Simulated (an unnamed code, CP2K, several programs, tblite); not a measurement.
Energy against volume for an ordered 4-atom cell of MgZnO2 on the zincblende lattice (R3m), at fixed shape and fractional coordinates, computed by several methods (PBE and r2SCAN, where shown, with plane waves in the unnamed code); the cell shown is that of r2SCAN. With free coordinates or axes held, a curve is too stiff, and on another method's shape its minimum isn't the method's own volume. The symmetry is R3m (No. 160, trigonal); conventional cell a = 3.228 Å, c = 15.709 Å, 11.81 Å³ an atom. Mg has 4 O at 1.96–1.97 Å; Zn has 4 O at 1.97–1.98 Å; O has 3 Mg at 1.96 Å and 1 Zn at 1.97 Å; O has 1 Mg at 1.97 Å and 3 Zn at 1.98 Å. All values are calculated for a non-magnetic cell, which may be hypothetical. Energies count from each curve's lowest point; fits are third-order Birch-Murnaghan.

```xyz
4
Lattice="1.6138 0.9317 5.2364 -1.6138 0.9317 5.2364 0.0000 -1.8634 5.2364" Properties=species:S:1:pos:R:3 pbc="T T T"
Mg    1.6138    0.9317    5.2559
Zn    0.0000    0.0000    7.8423
O     0.0000    0.0000    5.8727
O     0.0000    0.0000   13.7566
```

Question: r2SCAN, on the shape of its own relaxed cell, gives
```csv
V (Å³/atom),E (meV/atom)
11.101,20.31
11.455,4.81
11.810,0.00
12.164,4.32
12.518,16.45
```
What equilibrium volume and bulk modulus follow?

Answer: V₀ = 11.81 Å³ an atom and B₀ = 137 GPa.

light PBE (260 eV, its own mesh), on the shape of the cell shown:

| V (Å³/atom) | E (meV/atom) |
| --- | --- |
| 10.865 | 82.20 |
| 11.337 | 43.66 |
| 11.810 | 29.92 |
| 12.282 | 0.00 |
| 12.754 | 13.07 |
| 13.227 | 10.88 |

The points scatter about a smooth fit, as a low cutoff and a light mesh can make them, so no fit is quoted.

PBE/SZV (CP2K), on the shape of the cell shown:
```csv
V (Å³/atom),E (meV/atom)
10.393,221.52
11.101,92.01
11.810,19.92
12.518,0.00
13.227,1.75
```
The points scatter about a smooth fit, so no fit is quoted.

PBE/DZVP (CP2K), on the shape of the cell shown:

| V (Å³/atom) | E (meV/atom) |
| --- | --- |
| 10.393 | 176.22 |
| 11.101 | 64.53 |
| 11.810 | 7.03 |
| 12.518 | 0.00 |
| 13.227 | 12.83 |

The points scatter about a smooth fit, so no fit is quoted.

GFN1-xTB (tblite), on the shape of the cell shown, as a cluster of 108 atoms at the zone centre:
```tsv
V (Å³/atom)	E (meV/atom)
10.393	256.38
11.101	144.18
11.810	70.13
12.518	24.40
13.227	0.00
```
This method gives a far smaller gap than DFT, or none.
The lowest point is an end point, so the minimum isn't bracketed.

Wall time of the runs, where recorded: PBE single point in the unnamed code (6 runs, 4 atoms), 1.1 to 1.6 s each on 2 threads; r2SCAN single point in the unnamed code (5 runs, 4 atoms), 13 to 18 s each on 2 threads. They ran on Arm Neoverse N1. The hosts were shared with other jobs. The unnamed code was a development build.
